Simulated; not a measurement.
# The perfect (4,0) C nanotube

What gap, if any, does the (4,0) C nanotube have, and how does it change under strain?

Main program and level: unnamed code; DFT PBE, plane waves, PAW; relaxation of a wire's period, in the first sound run; inputs show where later runs differ.

## 1. The structure

The cell holds 16 atoms: 16 C. Its edges and angles: a = 9.932 Å, b = 9.932 Å, c = 4.260 Å, α = 90.0°, β = 90.0°, γ = 90.0°. Vacuum lies along a and b. The structure's axis is c.

## 2. The relaxed wire

Band widths follow the bond lengths, so the wire is relaxed first. The atoms and the third cell vector are free; the box across stays fixed as vacuum. A Fermi-Dirac smearing is set since the result may be a metal. The pressure printed is a third of the stress's trace over the whole box, vacuum included; only the stress along the axis is relaxed.

input.yaml reads:

```yaml
crystal:
  lattice:
    - [9.932, 0.0, 0.0]
    - [0.0, 9.932, 0.0]
    - [0.0, 0.0, 4.26]
  atoms:
    - { symbol: C, position: [0.342327829, 0.499977252, 0.0] }
    - { symbol: C, position: [0.499977252, 0.657626674, 0.0] }
    - { symbol: C, position: [0.499977252, 0.342327829, 0.0] }
    - { symbol: C, position: [0.657626674, 0.499977252, 0.0] }
    - { symbol: C, position: [0.342327829, 0.499977252, 0.333333333] }
    - { symbol: C, position: [0.499977252, 0.657626674, 0.333333333] }
    - { symbol: C, position: [0.499977252, 0.342327829, 0.333333333] }
    - { symbol: C, position: [0.657626674, 0.499977252, 0.333333333] }
    - { symbol: C, position: [0.388502276, 0.611452227, 0.5] }
    - { symbol: C, position: [0.388502276, 0.388502276, 0.5] }
    - { symbol: C, position: [0.611452227, 0.611452227, 0.5] }
    - { symbol: C, position: [0.611452227, 0.388502276, 0.5] }
    - { symbol: C, position: [0.388502276, 0.611452227, 0.833333333] }
    - { symbol: C, position: [0.388502276, 0.388502276, 0.833333333] }
    - { symbol: C, position: [0.611452227, 0.611452227, 0.833333333] }
    - { symbol: C, position: [0.611452227, 0.388502276, 0.833333333] }
kpoints:
  mp_grid: { grid: [1, 1, 19] }
scf:
  occupations: { method: fermi_dirac, width: 0.05 }
hamiltonian:
  xc: pbe
relax:
  cell: { fix: [a, b, alpha, beta, gamma] }
  max_steps: 45
  f_tol: 0.03
```

The run is started by

```bash
dft run input.yaml --threads 4 --pin off --max-ram 16384MiB --backend cpu --events-out ev --progress --plain --runs-dir out
```

Numbers of over 12 decimals in the logs are rounded to 6 here.

What it wrote:

```text
Engine: dft, aarch64-unknown-linux-gnu
Pseudopotentials: kind: paw
Pseudopotential: C, paw, valence charge 4, recommended cutoff 420 eV (normal), C.paw
Functional definition: PBE
  parameter kappa = 0.804
  parameter beta = 0.066725
  exchange = pbe_x(kappa = kappa, mu = beta*pi^2/3)
  correlation = pbe_c(beta = beta)
Crystal: 16 atoms, lattice volume = 420.226 Å³
Basis set: ecut = 420 eV, 8195 PW (Γ), exchange–correlation on 144×144×60 points (8 copies of the dense FFT grid, shifted against one another)
Bands: 48, of which v1, the nominal top of the filled ones, is band 32 counted from 1 (31 counted from 0)
Symmetry: 16 space group operations
Space group: P4/mmm (ITA 123), of the structure as read, at distance tolerance 7.5e-5 Å
k-points: 10 of 19
Non-local potential: C, projectors of the file, l = 0: 2, l = 1: 2, l = 2: 1
PAW form: soft (Blöchl's): semilocal exchange-correlation on the pseudo side does not see the compensation charge
PAW one-centre angular grid: C, 110 points (default); XC on 64 Gauss nodes
Initial density: superposition of atomic densities (neutral atoms: chi_scale 0, normalization atom), corrected by the library's trained network
Initial wavefunctions: pseudopotential atomic-orbital guess
Functional: x = pbe(κ = 0.804, μ = 0.219515), c = pbe(β = 0.066725)
SCF iter   1: F=—  HF=-4000.759177 eV  |F-HF|=—  |Δ(HF+E_count)|=         —  Δρ=7.08e-3  dr2=1.08e-1  ethr=1.77e-3  ⟨swp⟩=12.1  Hψ=3260  notcnv=0  defer=55
preconditioner: auto → LDOS  [metal: Δε(μ)=0.043 eV  Ē_g=14.052 eV  σ=0.050 eV  W_gap=0.21  n_scr=54 (ndim 8)  ℏωp=14.5 eV  f_vac=0.637  D(μ)=8.24/eV (n_scr^D=42)  β→1.0]
SCF iter   2: F=—  HF=-4000.778898 eV  |F-HF|=—  |Δ(HF+E_count)|=   1.97e-2  Δρ=1.54e-3  dr2=7.97e-3  ethr=1.68e-4  ⟨swp⟩=3.9  Hψ=994  notcnv=0  defer=86
SCF iter   3: F=—  HF=-4000.781795 eV  |F-HF|=—  |Δ(HF+E_count)|=   2.90e-3  Δρ=4.31e-4  dr2=7.21e-4  ethr=1.25e-5  ⟨swp⟩=2.4  Hψ=808  notcnv=0  defer=86
SCF iter   4: F=—  HF=-4000.782224 eV  |F-HF|=—  |Δ(HF+E_count)|=   4.30e-4  Δρ=1.54e-4  dr2=1.09e-4  ethr=1.13e-6  ⟨swp⟩=2.1  Hψ=761  notcnv=0  defer=86
SCF iter   5: F=—  HF=-4000.782314 eV  |F-HF|=—  |Δ(HF+E_count)|=   8.99e-5  Δρ=4.37e-5  dr2=5.08e-6  ethr=1.71e-7  ⟨swp⟩=2.1  Hψ=729  notcnv=0  defer=86
SCF iter   6: F=—  HF=-4000.782473 eV  |F-HF|=—  |Δ(HF+E_count)|=   1.59e-4  Δρ=9.16e-6  dr2=3.35e-7  ethr=7.94e-9  ⟨swp⟩=2.1  Hψ=784  notcnv=0  defer=86
SCF iter   7: F=-4000.782475 eV  HF=-4000.782474 eV  |F-HF|=1.07e-7  |Δ(HF+E_count)|=   1.02e-6  Δρ=2.31e-6  dr2=2.17e-8  ethr=1.56e-10  ⟨swp⟩=5.0  Hψ=1768  notcnv=0
SCF 1 converged in 7 iterations: F = -4000.782475 eV  dr2 = 2.17e-8
  greatest PAW one-centre occupation: 0.684 electrons in one spin orbital (limit 2), on the C atom at site 15 (counted from 0), in its partial waves of l = 0
relax step   1: F+E_penalty+E_count = -4000.78247460 eV  Δ(F+E_penalty+E_count) = +0.000e0 eV  max|allowed force component| = 2.360e0 eV/Å  Δτ_max = 0.0000 Å  P = +8.733 GPa  Ω = 420.226 Å³  fix = [a, b, alpha, beta, gamma]  reactions: a +11.211, b +11.211 GPa  (7 SCF iters, dr2 threshold 1.00e-7 eV, accepted)
Crystal: 16 atoms, lattice volume = 419.466 Å³
Basis set: ecut = 420 eV, 8187 PW (Γ), exchange–correlation on 144×144×60 points (8 copies of the dense FFT grid, shifted against one another)
Initial density: handed on by an earlier stage of this run
Initial wavefunctions: those handed on with the density
iter 1 solved again at ethr=1.33e-3 eV; its pass at ethr=3.10e-3 eV (dr2=8.49e-1 eV) is discarded
SCF iter   1: F=—  HF=-4002.717880 eV  |F-HF|=—  |Δ(HF+E_count)|=         —  Δρ=1.41e-2  dr2=7.98e-1  ethr=1.33e-3  ⟨swp⟩=2.8  Hψ=2095  notcnv=0
preconditioner: auto → LDOS  [insulator: Δε(μ)=0.211 eV  Ē_g=13.456 eV  σ=0.050 eV  W_gap=0.60  n_scr=54 (ndim 8)  ℏωp=14.5 eV  f_vac=0.624  D(μ)=5.19/eV (n_scr^D=22)  ε∞_Penn≈2.2  β→1.0]
SCF iter   2: F=—  HF=-4002.560762 eV  |F-HF|=—  |Δ(HF+E_count)|=   1.57e-1  Δρ=7.41e-3  dr2=3.24e-1  ethr=1.25e-3  ⟨swp⟩=3.8  Hψ=1268  notcnv=0  defer=8
SCF iter   3: F=—  HF=-4002.484123 eV  |F-HF|=—  |Δ(HF+E_count)|=   7.66e-2  Δρ=1.12e-3  dr2=3.85e-3  ethr=5.06e-4  ⟨swp⟩=3.2  Hψ=852  notcnv=0  defer=53
SCF iter   4: F=—  HF=-4002.485169 eV  |F-HF|=—  |Δ(HF+E_count)|=   1.05e-3  Δρ=2.47e-4  dr2=2.31e-4  ethr=6.01e-6  ⟨swp⟩=2.0  Hψ=810  notcnv=0  defer=71
SCF iter   5: F=—  HF=-4002.485422 eV  |F-HF|=—  |Δ(HF+E_count)|=   2.53e-4  Δρ=7.26e-5  dr2=3.33e-5  ethr=3.62e-7  ⟨swp⟩=2.0  Hψ=806  notcnv=0  defer=71
SCF iter   6: F=—  HF=-4002.485423 eV  |F-HF|=—  |Δ(HF+E_count)|=   5.54e-7  Δρ=1.49e-5  dr2=1.77e-6  ethr=5.20e-8  ⟨swp⟩=2.0  Hψ=697  notcnv=0  defer=71
SCF iter   7: F=-4002.485423 eV  HF=-4002.485423 eV  |F-HF|=1.80e-7  |Δ(HF+E_count)|=   4.11e-7  Δρ=4.55e-6  dr2=6.84e-8  ethr=2.50e-9  ⟨swp⟩=5.0  Hψ=1602  notcnv=0
SCF 2 converged in 7 iterations: F = -4002.485423 eV  dr2 = 6.84e-8
  greatest PAW one-centre occupation: 0.672 electrons in one spin orbital (limit 2), on the C atom at site 12 (counted from 0), in its partial waves of l = 0
relax step   2: F+E_penalty+E_count = -4002.48542312 eV  Δ(F+E_penalty+E_count) = -1.703e0 eV  max|allowed force component| = 1.492e0 eV/Å  Δτ_max = 0.0628 Å  P = +3.198 GPa  Ω = 419.466 Å³  energy of the carried Pulay correction = +8.605e-4 eV  fix = [a, b, alpha, beta, gamma]  reactions: a +5.514, b +5.514 GPa  (7 SCF iters, dr2 threshold 1.60e-6 eV, accepted)
Crystal: 16 atoms, lattice volume = 412.635 Å³
Basis set: ecut = 420 eV, 8033 PW (Γ), exchange–correlation on 144×144×60 points (8 copies of the dense FFT grid, shifted against one another)
iter 1 solved again at ethr=1.35e-3 eV; its pass at ethr=3.10e-3 eV (dr2=8.62e-1 eV) is discarded
SCF iter   1: F=—  HF=-4003.385720 eV  |F-HF|=—  |Δ(HF+E_count)|=         —  Δρ=1.59e-2  dr2=8.43e-1  ethr=1.35e-3  ⟨swp⟩=3.1  Hψ=2370  notcnv=0  defer=3
preconditioner: auto → LDOS  [metal: Δε(μ)=0.004 eV  Ē_g=13.318 eV  σ=0.050 eV  W_gap=0.02  n_scr=54 (ndim 8)  ℏωp=14.6 eV  f_vac=0.609  D(μ)=3.23/eV (n_scr^D=8)  β→1.0]
SCF iter   2: F=—  HF=-4003.270183 eV  |F-HF|=—  |Δ(HF+E_count)|=   1.16e-1  Δρ=8.19e-3  dr2=5.29e-1  ethr=1.32e-3  ⟨swp⟩=4.0  Hψ=1213  notcnv=0  defer=3
SCF iter   3: F=—  HF=-4003.111487 eV  |F-HF|=—  |Δ(HF+E_count)|=   1.59e-1  Δρ=9.88e-4  dr2=2.15e-3  ethr=8.26e-4  ⟨swp⟩=3.1  Hψ=861  notcnv=0  defer=29
SCF iter   4: F=—  HF=-4003.111056 eV  |F-HF|=—  |Δ(HF+E_count)|=   4.30e-4  Δρ=1.77e-4  dr2=6.83e-5  ethr=3.35e-6  ⟨swp⟩=2.3  Hψ=847  notcnv=0  defer=79
SCF iter   5: F=—  HF=-4003.111204 eV  |F-HF|=—  |Δ(HF+E_count)|=   1.48e-4  Δρ=3.66e-5  dr2=4.03e-6  ethr=1.07e-7  ⟨swp⟩=2.0  Hψ=706  notcnv=0  defer=79
SCF iter   6: F=-4003.111208 eV  HF=-4003.111208 eV  |F-HF|=9.84e-8  |Δ(HF+E_count)|=   3.54e-6  Δρ=1.06e-5  dr2=5.29e-7  ethr=2.50e-9  ⟨swp⟩=5.0  Hψ=1732  notcnv=0
SCF 3 converged in 6 iterations: F = -4003.111208 eV  dr2 = 5.29e-7
  greatest PAW one-centre occupation: 0.666 electrons in one spin orbital (limit 2), on the C atom at site 7 (counted from 0), in its partial waves of l = 0
relax step   3: F+E_penalty+E_count = -4003.11120756 eV  Δ(F+E_penalty+E_count) = -6.258e-1 eV  max|allowed force component| = 2.345e-1 eV/Å  Δτ_max = 0.0666 Å  P = +0.389 GPa  Ω = 412.635 Å³  energy of the carried Pulay correction = +8.665e-3 eV  fix = [a, b, alpha, beta, gamma]  reactions: a -0.403, b -0.403 GPa  (6 SCF iters, dr2 threshold 1.60e-6 eV, accepted)
[...]
relax step   4: F+E_penalty+E_count = -4003.13962144 eV  Δ(F+E_penalty+E_count) = -2.841e-2 eV  max|allowed force component| = 9.463e-2 eV/Å  Δτ_max = 0.0088 Å  P = -0.052 GPa  Ω = 415.832 Å³  energy of the carried Pulay correction = +4.997e-3 eV  fix = [a, b, alpha, beta, gamma]  reactions: a -0.029, b -0.029 GPa  (5 SCF iters, dr2 threshold 1.60e-6 eV, accepted)
[...]
relax step   5: F+E_penalty+E_count = -4003.14013822 eV  Δ(F+E_penalty+E_count) = -5.168e-4 eV  max|allowed force component| = 1.879e-2 eV/Å  Δτ_max = 0.0008 Å  P = -0.051 GPa  Ω = 415.953 Å³  energy of the carried Pulay correction = +4.858e-3 eV  fix = [a, b, alpha, beta, gamma]  reactions: a -0.039, b -0.039 GPa  (3 SCF iters, dr2 threshold 5.60e-7 eV, accepted)
[...]
relax step   6: F+E_penalty+E_count = -4003.14025416 eV  Δ(F+E_penalty+E_count) = -1.159e-4 eV  max|allowed force component| = 3.017e-3 eV/Å  Δτ_max = 0.0002 Å  P = -0.011 GPa  Ω = 415.884 Å³  energy of the carried Pulay correction = +4.937e-3 eV  fix = [a, b, alpha, beta, gamma]  reactions: a -0.025, b -0.025 GPa  (4 SCF iters, dr2 threshold 1.41e-8 eV, accepted)
Initial wavefunctions: pseudopotential atomic-orbital guess (no wavefunctions were taken with the density)
iter 1 solved again at ethr=6.62e-8 eV; its pass at ethr=3.10e-3 eV (dr2=4.24e-5 eV) is discarded
SCF iter   1: F=—  HF=-4003.135595 eV  |F-HF|=—  |Δ(HF+E_count)|=         —  Δρ=4.01e-5  dr2=8.39e-7  ethr=6.62e-8  ⟨swp⟩=9.0  Hψ=5488  notcnv=0  defer=2
preconditioner: auto → LDOS  [metal: Δε(μ)=0.049 eV  Ē_g=13.360 eV  σ=0.050 eV  W_gap=0.24  n_scr=54 (ndim 8)  ℏωp=14.6 eV  f_vac=0.614  D(μ)=3.06/eV (n_scr^D=8)  β→1.0]
SCF iter   2: F=—  HF=-4003.135715 eV  |F-HF|=—  |Δ(HF+E_count)|=   1.20e-4  Δρ=2.90e-6  dr2=1.87e-8  ethr=1.31e-9  ⟨swp⟩=2.1  Hψ=835  notcnv=0  defer=1
SCF iter   3: F=—  HF=-4003.135715 eV  |F-HF|=—  |Δ(HF+E_count)|=   3.13e-9  Δρ=5.63e-7  dr2=1.19e-9  ethr=2.93e-11  ⟨swp⟩=3.2  Hψ=970  notcnv=0  defer=1
SCF iter   4: F=-4003.135715 eV  HF=-4003.135715 eV  |F-HF|=4.32e-11  |Δ(HF+E_count)|=  1.46e-10  Δρ=1.40e-7  dr2=9.15e-11  ethr=1.00e-12  ⟨swp⟩=5.0  Hψ=1719  notcnv=0
SCF 7 converged in 4 iterations: F = -4003.135715 eV  dr2 = 9.15e-11
relax step   7: F+E_penalty+E_count = -4003.13571548 eV  Δ(F+E_penalty+E_count) = +4.539e-3 eV  max|allowed force component| = 2.847e-3 eV/Å  Δτ_max = 0.0000 Å  P = -0.017 GPa  Ω = 415.884 Å³  fix = [a, b, alpha, beta, gamma]  reactions: a -0.018, b -0.018 GPa  stress off target by 1.55e-2 GPa on what of the cell is left free  SCF on the basis re-selected at this cell (its energy is not comparable with the rows above)  (4 SCF iters)
basis re-selected at this cell: Δ(F+E_penalty+E_count) = +4.539e-3 eV, ΔP = -0.006 GPa vs the last step (what re-selecting the basis moved, of the pressure what is left beyond the Pulay correction that the steps carried, after the strain that the cell walked since its last selection, with what the two solves' SCF thresholds leave and, on support functions, any second-order correction that the steps lacked; it is no m [...]
SCF converged after 4 iterations
Free energy (F): -4003.135715 eV
Harris-Foulkes:  -4003.135715 eV  (|F-HF|=4.32e-11)
Internal energy: -4003.113478 eV  (E = F + TS)
E sigma→0 (E₀):  -4003.124597 eV
Entropy (-TS):   -0.022238 eV (-1.390 meV/atom)
Fermi energy:    -1.684850 eV
--- Per-component energies (eV) ---
  E_band       = -619.639049
  E_kinetic    = 1442.490335
  E_local      = -12735.437212  (includes V_loc(G=0)·N_el)
  E_nonlocal   = 435.023379
  E_hartree    = 5644.167251
  E_xc         = -762.460547
  E_vxc        = -943.697808  (∫ρ·V_xc dr)
  E_paw        = -1587.507356  (= ΣΔE_a)
  E_vpaw       = -106.351995  (= ΣTr[D̂ρ^β])
  E_aug_tail   = 0.000120  (compensation charges beyond the density's cutoff)
  E_ewald      = 3560.610552
  E_smearing   = -0.022238  (= −TS)
  E_closure    = 0.000000  (closes the sum)
  Σ components = -4003.135715   (vs F -4003.135715, Δ=0.00e0)
--- Forces (eV/Å), atoms counted from 1 ---
  atom   1  C      0.00072828     0.00000000    -0.00284746
  atom   2  C     -0.00000000    -0.00072828    -0.00284746
  atom   3  C     -0.00000000     0.00072828    -0.00284746
  atom   4  C     -0.00072828     0.00000000    -0.00284746
  atom   5  C      0.00072828     0.00000000     0.00284746
  atom   6  C     -0.00000000    -0.00072828     0.00284746
  atom   7  C     -0.00000000     0.00072828     0.00284746
  atom   8  C     -0.00072828     0.00000000     0.00284746
  atom   9  C      0.00044241    -0.00044241    -0.00198764
  atom  10  C      0.00044241     0.00044241    -0.00198764
  atom  11  C     -0.00044241    -0.00044241    -0.00198764
  atom  12  C     -0.00044241     0.00044241    -0.00198764
  atom  13  C      0.00044241    -0.00044241     0.00198764
  atom  14  C      0.00044241     0.00044241     0.00198764
  atom  15  C     -0.00044241    -0.00044241     0.00198764
  atom  16  C     -0.00044241     0.00044241     0.00198764
  max |Σ_I F_I| component: 4.34e-19 eV/Å
--- Stress (GPa, compression-positive) ---
       -0.017915       0.000000       0.000000
        0.000000      -0.017915       0.000000
        0.000000       0.000000      -0.015461
  P = ⅓ Tr σ = -0.0171 GPa (-0.171 kbar)
--- Relaxed structure (6 steps of the walk, 6 accepted, 1 SCFs on fresh bases) ---
  F+E_penalty+E_count = -4003.13571548 eV   max|allowed force component| = 2.847e-3 eV/Å   (the final SCF, on the basis selected at the relaxed cell)
  cell:  # Å, volume = 415.8843 Å³
    - [9.932, 0.0, 0.0]
    - [0.0, 9.932, 0.0]
    - [0.0, 0.0, 4.215986]
  atoms:
    - { symbol: C, position: [0.330185, 0.499977251625, 0.00206978] }
    - { symbol: C, position: [0.499977251625, 0.669769, 0.00206978] }
    - { symbol: C, position: [0.499977251625, 0.330185, 0.00206978] }
    - { symbol: C, position: [0.669769, 0.499977251625, 0.00206978] }
    - { symbol: C, position: [0.330185, 0.499977251625, 0.331264] }
    - { symbol: C, position: [0.499977251625, 0.669769, 0.331264] }
    - { symbol: C, position: [0.499977251625, 0.330185, 0.331264] }
    - { symbol: C, position: [0.669769, 0.499977251625, 0.331264] }
    - { symbol: C, position: [0.379902, 0.620052, 0.502107] }
    - { symbol: C, position: [0.379902, 0.379902, 0.502107] }
    - { symbol: C, position: [0.620052, 0.620052, 0.502107] }
    - { symbol: C, position: [0.620052, 0.379902, 0.502107] }
    - { symbol: C, position: [0.379902, 0.620052, 0.831226] }
    - { symbol: C, position: [0.379902, 0.379902, 0.831226] }
    - { symbol: C, position: [0.620052, 0.620052, 0.831226] }
    - { symbol: C, position: [0.620052, 0.379902, 0.831226] }
```

Run time: 24 s. Hardware: 4 threads of Arm Neoverse V1, shared host; peak memory 0.88 GiB.

The steps of the relaxation:

| step | energy less that of the first step (eV) | largest force component (eV/Å) | pressure (GPa) | volume (Å³) |
| --- | --- | --- | --- | --- |
| 1 | 0.0000 | 2.3600 | 8.73 | 420.23 |
| 2 | -1.7029 | 1.4922 | 3.20 | 419.47 |
| 3 | -2.3287 | 0.2345 | 0.39 | 412.63 |
| 4 | -2.3571 | 0.0946 | -0.05 | 415.83 |
| 5 | -2.3577 | 0.0188 | -0.05 | 415.95 |
| 6 | -2.3578 | 0.0030 | -0.01 | 415.88 |
| 7* | -2.3532 | 0.0028 | -0.02 | 415.88 |

Relaxation steps marked * repeat the geometry before them on a plane-wave basis chosen anew for their cell, so energy and pressure can jump there.

Forces are held to the 16 operations that the run works with; a distortion that breaks them can't arise in this run.

| cell as run | before | after | change |
| --- | --- | --- | --- |
| c (Å) | 4.260 | 4.216 | -1.0 % |

The atoms that moved most (Å, along periodic axes as changes of fractional coordinates times the final cell, across vacuum about the mean position):

| atom | dx | dy | dz | length |
| --- | --- | --- | --- | --- |
| C11 | 0.085 | 0.085 | 0.009 | 0.121 |
| C15 | 0.085 | 0.085 | -0.009 | 0.121 |
| C9 | -0.085 | 0.085 | 0.009 | 0.121 |
| C12 | 0.085 | -0.085 | 0.009 | 0.121 |
| C13 | -0.085 | 0.085 | -0.009 | 0.121 |
| C16 | 0.085 | -0.085 | -0.009 | 0.121 |
| C10 | -0.085 | -0.085 | 0.009 | 0.121 |
| C14 | -0.085 | -0.085 | -0.009 | 0.121 |

Final coordinates:

```cif
data_structure
_symmetry_space_group_name_H-M 'P 1'
_symmetry_Int_Tables_number 1
_cell_length_a 9.9320
_cell_length_b 9.9320
_cell_length_c 4.2160
_cell_angle_alpha 90.000
_cell_angle_beta 90.000
_cell_angle_gamma 90.000
_cell_volume 415.88
loop_
_atom_site_label
_atom_site_type_symbol
_atom_site_fract_x
_atom_site_fract_y
_atom_site_fract_z
_atom_site_occupancy
C1 C 0.33019 0.49998 0.00207 1
C2 C 0.49998 0.66977 0.00207 1
C3 C 0.49998 0.33019 0.00207 1
C4 C 0.66977 0.49998 0.00207 1
C5 C 0.33019 0.49998 0.33126 1
C6 C 0.49998 0.66977 0.33126 1
C7 C 0.49998 0.33019 0.33126 1
C8 C 0.66977 0.49998 0.33126 1
C9 C 0.37990 0.62005 0.50211 1
C10 C 0.37990 0.37990 0.50211 1
C11 C 0.62005 0.62005 0.50211 1
C12 C 0.62005 0.37990 0.50211 1
C13 C 0.37990 0.62005 0.83123 1
C14 C 0.37990 0.37990 0.83123 1
C15 C 0.62005 0.62005 0.83123 1
C16 C 0.62005 0.37990 0.83123 1
```

Numbers from this step:

| Property | Result |
| --- | --- |
| energy at zero smearing | -4003.1246 eV |
| cell length along the wire | 4.216 Å |

The cell's length comes to 4.216 Å with spin left out.

[end of part 1 of 3]

[Logs are printed without paths, hosts, clocks, repeated set-up lines and the standing remarks that a program may print on its own settings, such as how far it seeks lower states.]

[Hosts, paths, dates, database ids (printed as entryN), source tags and the programs' standing remarks are cut or masked in the printed files.]
